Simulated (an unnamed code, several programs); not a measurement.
SnS built on the rocksalt prototype, relaxed with PBE in the unnamed code (plane waves, PAW): it is cubic, Fm-3m (No. 225); a = 5.843 Å in the conventional setting, 24.94 Å³ an atom. Sn is surrounded by 6 S at 2.92 Å; S is surrounded by 6 Sn at 2.92 Å. The cell was then scaled with its shape and fractional coordinates held. Computed, not measured; no magnetism was allowed, and whether the structure is a known phase isn't checked.

```tsv
V (Å³/atom)	E (meV/atom)
23.440	13.76
24.936	0.00
25.685	4.92
26.433	16.24
```

Task: Pass a cubic E = c₀ + c₁u + c₂u² + c₃u³, with u = V − 25.123 Å³, through these points.

Result: c₀ = 0.57, c₁ = +4.255, c₂ = 6.454, c₃ = -0.4349 (meV and Å³).

Task: Where is the minimum, and what bulk modulus follows?

Result: dE/du = 0 at u = -0.319, so V₀ = 24.80 Å³. B = V₀ d²E/dV² = 24.80 × (2c₂ + 6c₃u) = 24.80 × 13.742 = 341 meV/Å³, and 1 meV/Å³ is 0.16022 GPa: 55 GPa. A third-order Birch-Murnaghan fit to all five points gives 24.80 Å³ and 54 GPa.

Task: Predict the energy and the pressure at the withheld volume, 24.188 Å³.

Result: With u = -0.935: E ≈ 2.59 meV and P = −dE/dV ≈ +1.43 GPa. The run gives 2.54 meV and, from its stress, +1.43 GPa.

Cost: 5 of the runs behind this (PBE single point; inputs of 2 atoms) took 0.53 to 0.58 s of wall time each (median 0.57 s), on 2 threads of Arm Neoverse V1. Launch command: `dft run input.yaml --threads 2 --pin off --max-ram 2764MiB --backend cpu --events-out ev --progress --plain --runs-dir out`. The hosts were shared with other jobs. The unnamed code was a development build.
